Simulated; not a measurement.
Relaxed sheet of ZrTeSe (a trial structure of the 1H type):

```yaml
crystal:
  lattice:
    - [3.76656, 0.00000, 0.00000]
    - [-1.88328, 3.26194, 0.00000]
    - [0.00000, 0.00000, 32.00000]
  periodic: [true, true, false]
  atoms:
    - { symbol: Zr, position: [0.00000, 0.00000, 0.50417] }
    - { symbol: Se, position: [0.33333, 0.66667, 0.55336] }
    - { symbol: Te, position: [0.33333, 0.66667, 0.44247] }
```

Method: DFT PBE+D3(BJ), scalar-relativistic, plane waves, PAW. Cutoff 420 eV; k points 12×12×1 on the computed 3-atom cell (Γ-centred); Gaussian smearing, width 0.02 eV; no spin polarisation. No periodic images along c.

Atoms relax at each strain; stress is positive in compression. Unstrained: gap 0.31 eV, thickness 3.549 Å.

Question: Which strain in the plane gives ΔE (meV/cell) = 105.3, σxx (N/m) = 3.04, σyy (N/m) = 3.04?

Answer: Biaxial strain of -4 %. Stress that grows in proportion gives ΔE = ½σεA, with A = 12.29 Å² unstrained and both stresses added, so ε is about -4.5 %; positive stress means squeezing. The gap is then none (metal or semimetal).

Spin-orbit coupling is left out, which matters for the bands of heavy elements. The smearing is narrow for a metal on this mesh. Gaps are read on the k points sampled, so a band crossing between them can be missed.

Wall-clock times with 3 atoms in the input, where recorded: PBE+D3(BJ) relaxation (5 runs), 37 to 52 s each; PBE+D3(BJ) cell relaxation, 54 s. They ran on one thread (processor not recorded). Each time covers all that its run computed. The program was a development build.
